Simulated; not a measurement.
The calculation used DFT PBE, scalar-relativistic, plane waves, PAW. Settings: cutoff 420 eV, Γ-centred meshes spaced at most about 0.3 Å⁻¹, and about 0.25 Å⁻¹ or finer for metals (2π included), Gaussian smearing. No spin polarisation.

Formation energies are uncorrected and refer to the elements' standard structures at the same level. The references include grey tin.

These are static total energies at zero pressure. Larger cells and other orderings weren't all tried, so the list isn't exhaustive. The reference form of S is held partly by dispersion forces, which this level lacks.

A search for Nb₂Sn₂S gave 5 distinct relaxed structures. Coordination counts Nb or Sn atoms around S (for each partner element, those within 1.25 times its shortest distance or 1.15 times the sum of covalent radii, where it is the nearest in units of that sum or under 1.3). Cells relaxed within their symmetry can be saddle points.

Q: Which structure of Nb₂Sn₂S came out lowest?

A: The one with space group P-3m1 (No. 164), reached from: Tm2SO2 type (P-3m1). It has a = 3.508 Å, c = 9.890 Å, 21.1 Å³/atom, no gap on the mesh. Nb is surrounded by 3 S at 2.39 Å, 3 Sn at 3.06 Å, 3 Nb at 3.25 Å and 6 Nb at 3.51 Å; Sn has 3 Nb at 3.06 Å and 9 Sn at 3.44–3.51 Å; S has 6 Nb at 2.39 Å. Its energy over the elements is −0.25 eV/atom. Whether it is stable depends on the other phases of the system, which aren't compared here. An observed structure of this formula, if there is one, may be missing.

```cif
data_structure
_symmetry_space_group_name_H-M 'P 1'
_symmetry_Int_Tables_number 1
_cell_length_a 3.5077
_cell_length_b 3.5077
_cell_length_c 9.8901
_cell_angle_alpha 90.000
_cell_angle_beta 90.000
_cell_angle_gamma 120.000
_cell_volume 105.38
loop_
_atom_site_label
_atom_site_type_symbol
_atom_site_fract_x
_atom_site_fract_y
_atom_site_fract_z
_atom_site_occupancy
Nb1 Nb 0.33333 0.66667 0.12838 1
Nb2 Nb 0.66667 0.33333 0.87162 1
Sn1 Sn 0.33333 0.66667 0.64032 1
Sn2 Sn 0.66667 0.33333 0.35968 1
S1 S 0.00000 0.00000 0.00000 1
```

Q: How much higher is the P6/mmm structure with 30.0 Å³/atom and coordination S 8 (reached from: random cell)?

A: 0.92 eV/atom. It has no gap on its mesh.

Q: How much higher is the I4/mmm structure with 21.5 Å³/atom and coordination S 8 (reached from: YMn2Si2 type (I4/mmm))?

A: 0.63 eV/atom. It has no gap on its mesh.

Some candidate types were left out of the draw beforehand, so a known form may be missing.
